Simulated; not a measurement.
SiS2 in the 3R-MoS2 structure was relaxed with 3 functionals in a PAW code, cell and atoms free, the symmetry of the start kept (meshes: PBE-D3(BJ) 10×10×10, r2SCAN+rVV10 8×8×8, PBE-D4 8×8×8). No spin polarisation and no zero-point or thermal motion; the cell was built from a prototype and may be hypothetical.

The r2SCAN+rVV10 result:
```
Si S
1.0
     1.61326    0.93142    6.00994
    -1.61326    0.93142    6.00994
     0.00000   -1.86284    6.00994
Si S
1 2
Cartesian
  0.0000 0.0000 0.0000
  0.0000 0.0000 7.4578
  0.0000 0.0000 4.5620
```

It is trigonal, R3m (No. 160); a = 3.227 Å, c = 18.030 Å in the conventional setting, 18.06 Å³ an atom. Around Si lie 6 S at 2.36 Å; around S lie 3 Si at 2.36 Å.

Problem. What lattice does PBE-D3(BJ) give?

Solution. a = 3.215 Å, c = 17.366 Å; the volume differs by -4.4 % from r2SCAN+rVV10's. Si is surrounded by 6 S at 2.36 Å; S is surrounded by 3 Si at 2.36 Å.

Problem. How does the cell change with PBE-D4?

Solution. a = 3.217 Å, c = 17.399 Å; the volume differs by -4.1 % from r2SCAN+rVV10's. Si is surrounded by 6 S at 2.36 Å; S is surrounded by 3 Si at 2.36 Å.

Wall-clock times with 3 atoms in the input: PBE band structure, 15 s; PBE-D4 relaxation, 31 s; PBE-D3(BJ) relaxation, 2.1 min; r2SCAN+rVV10 relaxation, 4 min. They ran on 2 threads (processor not recorded). The times give a sense of scale, and aren't a controlled comparison. The program was a development build.
